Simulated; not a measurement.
# Cu started on a Si site in 4H-SiC, 96 atoms, charge +1 (k site)

All numbers come from an electronic-structure code (PAW, plane waves, no spin–orbit coupling) at the single k point (¼, ¼, ¼) without its symmetry partners. The atoms were relaxed with PBEsol in a fixed cell; other functionals are single points on those atoms unless said otherwise. The valence top and gap of the host come from its small cell on a dense mesh, with the band extrema sought between the mesh points, lined up by the mean potential, PBEsol gap 2.12 eV, r²SCAN gap 2.60 eV. The charge correction uses an assumed dielectric constant of 9.7.

Cell: a = 9.234 Å, b = 10.663 Å, c = 10.076 Å, α = 90.00°, β = 90.00°, γ = 90.00°.

Nearest atoms after relaxation, from the placed atom (for vacancies from the middle of the vacant sites): C at 1.97 Å, C at 1.98 Å, C at 1.98 Å, C at 1.99 Å, Si at 3.06 Å, Si at 3.06 Å, Si at 3.07 Å, Si at 3.08 Å.

Chemical potentials μ are those of reference phases of the elements at zero temperature by the same functional (the usual solids, diamond for C, grey Sn, and the molecules H2, N2, O2, F2, Cl2, Br2 and S8).

```tsv
functional	E(defect) − E(host) − Σ nμ + q·E_VBM (eV)	monopole (eV)	alignment (eV)	formation energy at E_F = VBM (eV)	moment (μB)	wall time, shared host
PBEsol	5.17	0.21	-0.03	5.35	2.0	5.7 s on NVIDIA GB200 (relaxation)
r²SCAN	5.15	0.21	-0.02	5.34	2.0	5.7 s on NVIDIA GB200
```

r²SCAN one-electron levels near the gap (the ten most localised at most), from the host's valence top, not corrected for the charge's images:

```
level (eV)  spin  filling  atoms sharing it  element of the atom with most weight
     -0.28    up     1.00              50.4                                spread
     -0.21  down     1.00              59.3                                spread
     -0.10    up     1.00              12.9                                     C
      0.00    up     1.00              18.4                                    Cu
      0.28    up     0.00              13.4                                     C
      0.49  down     0.00              10.3                                     C
      0.69  down     0.00               8.8                                    Cu
      0.79  down     0.00               7.8                                    Cu
```

The charge may sit partly in a band of the host, at the cell's one k point and not at the band edge; then the formation energy is too high and the charge correction doesn't apply as it stands.

All elements are taken at their own reference at once; growth conditions shift these energies, within the limits that competing phases set.

One k point and a cell of this size can leave errors of several tenths of an eV in such numbers.
